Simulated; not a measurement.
The cell below belongs to a search over invented structures; it isn't taken from experiment.

Input and command of a plane-wave DFT calculation:

```yaml
crystal:
  lattice:
    - [3.96595823, 0.0, 0.0]
    - [0.0, 4.00407413, 0.0]
    - [0.0, 0.0, 4.12747353]
  atoms:
    - { symbol: Eu, position: [0.0, 0.0, 0.0], spin: 7.0 }
    - { symbol: Ag, position: [0.5, 0.5, 0.5] }
    - { symbol: P, position: [0.5, 0.5, 0.0] }
basis:
  ecutwfc: 420
kpoints:
  mp_grid: { grid: [4, 4, 4] }
hamiltonian:
  xc: pbe
scf:
  occupations: { method: gaussian, width: 0.1 }
  lower_state_search: "off"
output:
  forces: true
  stress: true
  eigenvalues: true
  populations: true
magnetization:
  spin_polarized: true
relax:
  adjacent_minimum: "off"
  f_tol: 0.04
  max_steps: 70
  cell: { stress_tol: 0.4 }
```

```bash
dft run input.yaml --threads 1 --pin off --max-ram 2560MiB --backend cpu --events-out ev --progress --plain --runs-dir out
```

Processor: Intel(R) Xeon(R) Processor @ 2.50GHz (Skylake/Cascade Lake), 1 thread, on a host shared with other jobs.

Question: Estimate time, memory and problem size.

Answer: About 5.8 min, peak memory 0.47 GiB. It solves 29 bands at 27 k points (after reduction by symmetry) with about 1593 plane waves (on the last cell), in 90 SCF iterations over 8 ionic steps.
